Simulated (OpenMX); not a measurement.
# RuSe (F-43m) in OpenMX: single point with LDA+U

Aim: the single point of RuSe with LDA+U.

Program: OpenMX 3.8.5. These are calculated values, not measurements. Logs are shortened: lines on timing, memory, paths and dates and some standing lists are left out, and cuts for length are marked.

## (1) The undisturbed crystal

The structure is cubic, space group F-43m (No. 216). Conventional cell: a = 5.813 Å, b = 5.813 Å, c = 5.813 Å, α = 90.00°, β = 90.00°, γ = 90.00°. Ru (site symmetry -43m) has 4 Se at 2.52 Å as nearest neighbours. Se (site symmetry -43m) has 4 Ru at 2.52 Å as nearest neighbours.

The cell comes from a database or a generator and needn't be the stable form of this composition.

## (2) Single point, LDA+U, collinear spin, random start (atoms moved at random, drawn with an rms of 0.15 Å)

The input, run.py:

```python
from ase.io import read
from ase.calculators.openmx import OpenMX

atoms = read('POSCAR')

def calculator():
    omx = OpenMX(
        label='RuSe',
        command='openmx',
        nohup=True,
        xc='LSDA-CA',
        kpts=(7, 7, 7),
        system_currentdirectory='./',
        data_path='./DFT_DATA13',
        level_of_fileout=0,
        definition_of_atomic_species=[['Ru', 'Ru7.0-s3p2d1', 'Ru_CA13'], ['Se', 'Se7.0-s3p2d1', 'Se_CA13']],
        hubbard_u_values=[['Ru', '1s', '0.0', '2s', '0.0', '3s', '0.0', '1p', '0.0', '2p', '0.0', '1d', '1.0'], ['Se', '1s', '0.0', '2s', '0.0', '3s', '0.0', '1p', '0.0', '2p', '0.0', '1d', '0.0']],
        atoms_speciesandcoordinates_unit='Ang',
        atoms_speciesandcoordinates=[['1', 'Ru', '0', '0', '0', 6.465, 7.535, 'on'], ['2', 'Se', '0', '0', '0', 3.0, 3.0, 'off']],
        scf_spinpolarization='on',
        scf_hubbard_u=True,
        scf_hubbard_occupation='dual',
        scf_electronictemperature=580.226,
        scf_energycutoff=400.0,
        scf_maxiter=120,
        scf_eigenvaluesolver='band',
        scf_mixing_type='rmm-diis',
        scf_init_mixing_weight=0.01,
        scf_min_mixing_weight=0.001,
        scf_max_mixing_weight=0.2,
        scf_mixing_history=8,
        scf_mixing_startpulay=20,
        scf_criterion=1e-07,
    )
    return omx

atoms.calc = calculator()
print('forces_eV_A', atoms.get_forces().round(6).tolist())
print('energy_eV', round(atoms.get_potential_energy(), 6))
```

The input, POSCAR:

```
RuSe
1.0
    0.0000000000      2.9063344000      2.9063344000
    2.9063344000      0.0000000000      2.9063344000
    2.9063344000      2.9063344000      0.0000000000
Ru Se
1 1
Direct
    0.0147360000      0.0232720000     -0.0031200000
    0.2488180000      0.2188630000      0.2643890000
```

Potentials or basis: OpenMX 2013 LDA set, Ru7.0-s3p2d1, Se7.0-s3p2d1, grid cutoff 400 Ry.

On the command line:

```console
$ python run.py > run.log
```

Standard output:

```text
Required cutoff energy (Ryd) for 3D-grids = 400.0000
      Used cutoff energy (Ryd) for 3D-grids = 392.6378, 392.6378, 392.6378
  Num. of grids of a-, b-, and c-axes = 40, 40, 40

  Num.Grid1.    40
  Num.Grid2.    40
  Num.Grid3.    40

  Cell_Volume =    331.331899281720 (Bohr^3)
  GridVol     =      0.005177060926 (Bohr^3)
  Cell vectors (bohr) of the grid cell (gtv)
    gtv_a =  0.000000000000,  0.137304391180,  0.137304391180
    gtv_b =  0.137304391180,  0.000000000000,  0.137304391180
    gtv_c =  0.137304391180,  0.137304391180,  0.000000000000
    |gtv_a| =  0.194177732179
    |gtv_b| =  0.194177732179
    |gtv_c| =  0.194177732179

***********************************************************

***********************************************************
                  SCF history at MD= 1
***********************************************************

   SCF=   1  NormRD=  1.000000000000  Uele= -14.847899744988
   SCF=   2  NormRD=  0.590468572538  Uele= -14.872257676525
   SCF=   3  NormRD=  0.554725562927  Uele= -15.069993952384
   SCF=   4  NormRD=  0.268963525604  Uele= -15.205348420380
   SCF=   5  NormRD=  0.105920275653  Uele= -15.271081106623
   SCF=   6  NormRD=  0.056349967798  Uele= -15.301414267742
   SCF=   7  NormRD=  0.039867148261  Uele= -15.320559592627
   SCF=   8  NormRD=  0.029834728168  Uele= -15.333424628831
   SCF=   9  NormRD=  0.023158044642  Uele= -15.342140759451
   SCF=  10  NormRD=  0.030059828937  Uele= -15.344153518263
[... 19 lines left out ...]
   SCF=  30  NormRD=  0.004227242734  Uele= -15.311363178843
   SCF=  31  NormRD=  0.000737066475  Uele= -15.311478652950
   SCF=  32  NormRD=  0.000137158597  Uele= -15.311607843875
   SCF=  33  NormRD=  0.000044065243  Uele= -15.311581196568
   SCF=  34  NormRD=  0.000015978042  Uele= -15.311592245455
   SCF=  35  NormRD=  0.000023740389  Uele= -15.311619976174
   SCF=  36  NormRD=  0.000010680701  Uele= -15.311594207863
   SCF=  37  NormRD=  0.000001490720  Uele= -15.311600925912
   SCF=  38  NormRD=  0.000000323552  Uele= -15.311600803381
   SCF=  39  NormRD=  0.000000082391  Uele= -15.311600807182

***********************************************************
        Total energy (Hartree) at MD = 1
***********************************************************

  Uele.        -15.311600807182

  Ukin.         32.833331287095
  UH0.        -799.067857438387
  UH1.           0.008681492777
  Una.         -33.007214560584
  Unl.          -0.506010630139
  Uxc0.         -7.181259597266
  Uxc1.         -7.181259575804
  Ucore.       733.167913788594
  Uhub.          0.035510845807
  Ucs.           0.000000000000
  Uzs.           0.000000000000
  Uzo.           0.000000000000
  Uef.           0.000000000000
  UvdW           0.000000000000
  Utot.        -80.898164387907

  Note:
[... 19 lines left out ...]
  (see also PRB 72, 045121(2005) for the energy contributions)

  Chemical potential (Hartree)      -0.191613973273

***********************************************************
           Eigenvalues (Hartree) of SCF KS-eq.
***********************************************************

   Chemical Potential (Hatree) =  -0.19161397327311
   Number of States            =  20.00000000000004
   Eigenvalues
              Up-spin           Down-spin

   kloop=0
   k1=  -0.42857 k2=  -0.42857 k3=  -0.42857

    1   -1.74182739100044  -1.74182739052649
    2   -1.73251498947857  -1.73251498785531
    3   -1.72772635324671  -1.72772635374919
    4   -0.69632621343376  -0.69632621342952
    5   -0.38124828691680  -0.38124828687223
    6   -0.33049357536972  -0.33049357463979
[... 20 lines left out ...]
    5   -0.37873276763097  -0.37873276732209
    6   -0.34151612845990  -0.34151612861057
[... 9 lines left out ...]
   16    0.15421674327944   0.15421674348641
   17    0.28636307248331   0.28636307252093
   [... 11 higher levels ...]

   [... 169 further k-points ...]

   kloop=171
   k1=   0.00000 k2=  -0.00000 k3=   0.00000

    1   -1.74140241100383  -1.74140241053583
    2   -1.73259854609016  -1.73259854446352
    3   -1.72759946316986  -1.72759946367071
    4   -0.71546159974425  -0.71546159981597
    5   -0.36753622660646  -0.36753622510018
    6   -0.35719669343259  -0.35719669339439
[... 9 lines left out ...]
   16    0.08987080578979   0.08987080554722
   17    0.29180053542621   0.29180053555243
   [... 11 higher levels ...]

***********************************************************
                   Mulliken populations
***********************************************************

  Total spin moment (muB)   0.000000036

                    Up spin      Down spin     Sum           Diff
      1   Ru      6.897617366  6.897617326  13.795234692   0.000000040
      2   Se      3.102382652  3.102382656   6.204765308  -0.000000004

 Sum of MulP: up   =    10.00000 down          =    10.00000
              total=    20.00000 ideal(neutral)=    20.00000

  Decomposed Mulliken populations

    1   Ru          Up spin      Down spin     Sum           Diff
            multiple
  s           0    0.159040752  0.159040751   0.318081504   0.000000001
   sum over m      0.159040752  0.159040751   0.318081504   0.000000001
  s           1    0.000917032  0.000917032   0.001834064   0.000000000
   sum over m      0.000917032  0.000917032   0.001834064   0.000000000
  s           2   -0.003604735 -0.003604735  -0.007209471  -0.000000000
   sum over m     -0.003604735 -0.003604735  -0.007209471  -0.000000000
   sum over m+mul  0.156353049  0.156353048   0.312706097   0.000000001
  px          0    0.998322923  0.998322923   1.996645846   0.000000000
  py          0    0.998308168  0.998308168   1.996616337   0.000000000
  pz          0    0.998365881  0.998365881   1.996731761   0.000000000
   sum over m      2.994996972  2.994996972   5.989993944   0.000000000
  px          1    0.060449795  0.060449794   0.120899589   0.000000001
  py          1    0.060519157  0.060519156   0.121038312   0.000000001
  pz          1    0.059650402  0.059650401   0.119300803   0.000000000
   sum over m      0.180619353  0.180619352   0.361238705   0.000000002
   sum over m+mul  3.175616325  3.175616324   6.351232649   0.000000002
  d3z^2-r^2   0    0.841915391  0.841915388   1.683830779   0.000000002
  dx^2-y^2    0    0.835612080  0.835612081   1.671224160  -0.000000001
  dxy         0    0.625970055  0.625970049   1.251940104   0.000000006
  dxz         0    0.630711190  0.630711175   1.261422365   0.000000014
  dyz         0    0.631439277  0.631439261   1.262878538   0.000000016
   sum over m      3.565647992  3.565647954   7.131295946   0.000000038
   sum over m+mul  3.565647992  3.565647954   7.131295946   0.000000038

    2   Se          Up spin      Down spin     Sum           Diff
            multiple
  s           0    0.936631993  0.936631992   1.873263985   0.000000001
   sum over m      0.936631993  0.936631992   1.873263985   0.000000001
  s           1   -0.005360358 -0.005360358  -0.010720716  -0.000000000
   sum over m     -0.005360358 -0.005360358  -0.010720716  -0.000000000
  s           2   -0.001405947 -0.001405947  -0.002811893  -0.000000000
   sum over m     -0.001405947 -0.001405947  -0.002811893  -0.000000000
   sum over m+mul  0.929865688  0.929865687   1.859731375   0.000000000
  px          0    0.673435264  0.673435265   1.346870529  -0.000000002
  py          0    0.672748119  0.672748121   1.345496240  -0.000000001
  pz          0    0.674831995  0.674831995   1.349663990  -0.000000000
   sum over m      2.021015378  2.021015381   4.042030759  -0.000000003
  px          1   -0.002402534 -0.002402534  -0.004805067  -0.000000000
  py          1   -0.002230533 -0.002230533  -0.004461067  -0.000000000
  pz          1   -0.002889327 -0.002889327  -0.005778654  -0.000000000
   sum over m     -0.007522394 -0.007522394  -0.015044788  -0.000000000
   sum over m+mul  2.013492984  2.013492987   4.026985971  -0.000000004
  d3z^2-r^2   0    0.033942632  0.033942632   0.067885265  -0.000000000
  dx^2-y^2    0    0.035265426  0.035265427   0.070530853  -0.000000000
  dxy         0    0.030485926  0.030485926   0.060971852  -0.000000000
  dxz         0    0.029531643  0.029531643   0.059063286  -0.000000000
  dyz         0    0.029798353  0.029798353   0.059596706  -0.000000000
   sum over m      0.159023981  0.159023981   0.318047962  -0.000000001
   sum over m+mul  0.159023981  0.159023981   0.318047962  -0.000000001

***********************************************************
       Occupation Number in LDA+U and Constraint DFT

    Eigenvalues and eigenvectors for a matrix consisting
           of occupation numbers on each site
***********************************************************

    1   Ru

     spin= 0

  Sum =  6.897617365926

                    1       2       3       4       5       6       7       8
  Individual     -0.0130 -0.0037  0.0565  0.0603  0.0632  0.1691  0.6195  0.6275
[... 59 lines left out ...]
  s           0   0.0175  0.0020 -0.0047  0.0001 -0.0028  0.0047
  s           1  -0.0106 -0.0013  0.0020  0.0001 -0.0025  0.0046
  s           2  -0.0026 -0.0004  0.0010  0.0001  0.0013 -0.0015
  px          0  -0.0270 -0.0105 -0.0094  0.7801 -0.1028 -0.6143
  py          0   0.0285  0.0053 -0.0024 -0.5392 -0.6075 -0.5803
  pz          0   0.0081 -0.0041  0.0261 -0.3138  0.7857 -0.5296
  px          1  -0.0099  0.0027  0.0014 -0.0082 -0.0043 -0.0013
  py          1   0.0098 -0.0002  0.0003  0.0074  0.0051 -0.0042
  pz          1   0.0043  0.0014 -0.0067 -0.0002 -0.0075  0.0012
  d3z^2-r^2   0  -0.0477 -0.1611  0.9706  0.0072 -0.0164  0.0036
  dx^2-y^2    0   0.0595 -0.9835 -0.1590 -0.0091 -0.0028  0.0006
  dxy         0   0.0630 -0.0283  0.1674  0.0214 -0.0396  0.0356
  dxz         0   0.7083 -0.0014  0.0021  0.0200  0.0286  0.0466
  dyz         0  -0.6973 -0.0762 -0.0624 -0.0347  0.0146  0.0442

    2   Se

     spin= 0

  Sum =  3.102382652124

                    1       2       3       4       5       6       7       8
  Individual     -0.0108 -0.0069 -0.0063 -0.0062  0.0030  0.0268  0.0282  0.0337
[... 60 lines left out ...]
  s           1   0.0568  0.0657 -0.0068 -0.0083 -0.0063 -0.0034
  s           2   0.0045  0.0061 -0.0110 -0.0076 -0.0042  0.0044
  px          0   0.0252 -0.0110  0.6103 -0.3668  0.7000  0.0058
  py          0   0.0121  0.0015  0.6652 -0.2384 -0.7054  0.0083
  pz          0   0.0099  0.0303  0.4258  0.8977  0.0986  0.0111
  px          1  -0.1608  0.0717  0.0118 -0.0080  0.0063 -0.0003
  py          1  -0.0952 -0.0145  0.0145 -0.0029 -0.0066  0.0004
  pz          1  -0.0609 -0.1970  0.0065  0.0116 -0.0018 -0.0008
  d3z^2-r^2   0  -0.1373 -0.7054 -0.0009 -0.0059 -0.0009  0.0002
  dx^2-y^2    0  -0.8220  0.1172 -0.0003  0.0002 -0.0044 -0.0000
  dxy         0   0.1666  0.6192 -0.0228 -0.0446 -0.0056  0.0029
  dxz         0   0.1268  0.0076 -0.0360  0.0117  0.0354 -0.0015
  dyz         0   0.4678 -0.2357 -0.0331  0.0175 -0.0357  0.0014

***********************************************************
       xyz-coordinates (Ang) and forces (Hartree/Bohr)
***********************************************************

<coordinates.forces
  2
    1    Ru     0.05857   0.03376   0.11046  -0.017204656397 -0.008323056301 -0.032868173578
    2    Se     1.40449   1.49155   1.35924   0.017245828571  0.008290449060  0.032823510057
coordinates.forces>

***********************************************************
       Fractional coordinates of the final structure
***********************************************************

     1     Ru     0.01473600000000   0.02327200000000   0.99688000000000
     2     Se     0.24881800000000   0.21886300000000   0.26438900000000
```

Wall time 2.7 min (1 thread of Arm Neoverse N1, shared host); peak memory 0.41 GiB.

What came out:

```yaml
Free_energy: -2201.3676 eV
Largest_force: 1.955 eV/Å
Band_gap_on_the_k_mesh: none (metal or under the smearing width)
Net_moment: 0.00 μB per cell
Mulliken_charges: Ru +0.20; Se -0.20 e
```

Forces on the atoms (eV/Å):
```
Ru  -0.885 -0.428 -1.690
Se   0.887  0.426  1.688
```

Caveat: Mulliken charges move with the basis; U acts on the first radial function of the shell alone, so its value doesn't carry over to other programs; the basis of atomic orbitals isn't converged, which shifts pressures, moduli and gaps. The state reached can hang on the start; a lower one may exist.
